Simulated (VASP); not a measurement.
From an unnamed-code input to VASP: ZnO (zincblende)

Unnamed-code input

```yaml
crystal:
  lattice:
    - [0.0, 2.2763938182, 2.2763938182]
    - [2.2763938182, 0.0, 2.2763938182]
    - [2.2763938182, 2.2763938182, 0.0]
  atoms:
    - { symbol: Zn, position: [0.0, 0.0, 0.0] }
    - { symbol: O, position: [0.25, 0.25, 0.25] }
kpoints:
  mp_grid: { grid: [10, 10, 10] }
  band_path:
    path:
      - [0.0, 0.0, 0.0]
      - [0.5, 0.0, 0.5]
      - [0.5, 0.25, 0.75]
      - [0.375, 0.375, 0.75]
      - [0.5, 0.5, 0.5]
      - [0.625, 0.25, 0.625]
    npoints: 1
hamiltonian:
  xc: lda
scf:
  occupations: { method: fixed }
  n_extra_bands: 4
output:
  forces: true
  stress: true
  eigenvalues: true
```

Translate this input to VASP.



INCAR

```
LWAVE = .FALSE.
NSW = 0
NBANDS = 16
ENCUT = 520
IBRION = -1
LCHARG = .FALSE.
LASPH = .TRUE.
NELM = 120
LREAL = .FALSE.
EDIFF = 1E-7
SIGMA = 0.01
ISMEAR = 0
GGA = CA
PREC = Accurate
ISIF = 2
```

KPOINTS

```
KPOINTS created by Atomic Simulation Environment
0
Gamma
10 10 10
0 0 0
```

KPOINTS_OPT

```
special points
6
Reciprocal
0.0000000000 0.0000000000 0.0000000000 1
0.5000000000 0.0000000000 0.5000000000 1
0.5000000000 0.2500000000 0.7500000000 1
0.3750000000 0.3750000000 0.7500000000 1
0.5000000000 0.5000000000 0.5000000000 1
0.6250000000 0.2500000000 0.6250000000 1
```

POSCAR

```
Zn O
 1.0000000000000000
     0.0000000000000000    2.2763938182494741    2.2763938182494741
     2.2763938182494741    0.0000000000000000    2.2763938182494741
     2.2763938182494741    2.2763938182494741    0.0000000000000000
 Zn  O
   1   1
Cartesian
  0.0000000000000000  0.0000000000000000 -0.0000000000000000
  1.1381969091247373  1.1381969091247373  1.1381969091247373
```

VASP ran with the recommended LDA PAW datasets (18 valence electrons in the cell). Other inputs would serve too.

```csv
,unnamed code,VASP
gap between bands v and c,0.64 eV,0.64 eV
least direct gap,0.64 eV,0.64 eV
pressure,-6.1 GPa,-5.1 GPa
```

The two codes use different PAW datasets and cutoffs. VASP's cell holds 18 valence electrons and the unnamed code's 18. LDA means the Perdew–Zunger form with relativistic exchange in VASP and the Perdew–Wang form in the unnamed code. The unnamed code's stress includes a Pulay correction; VASP's doesn't.
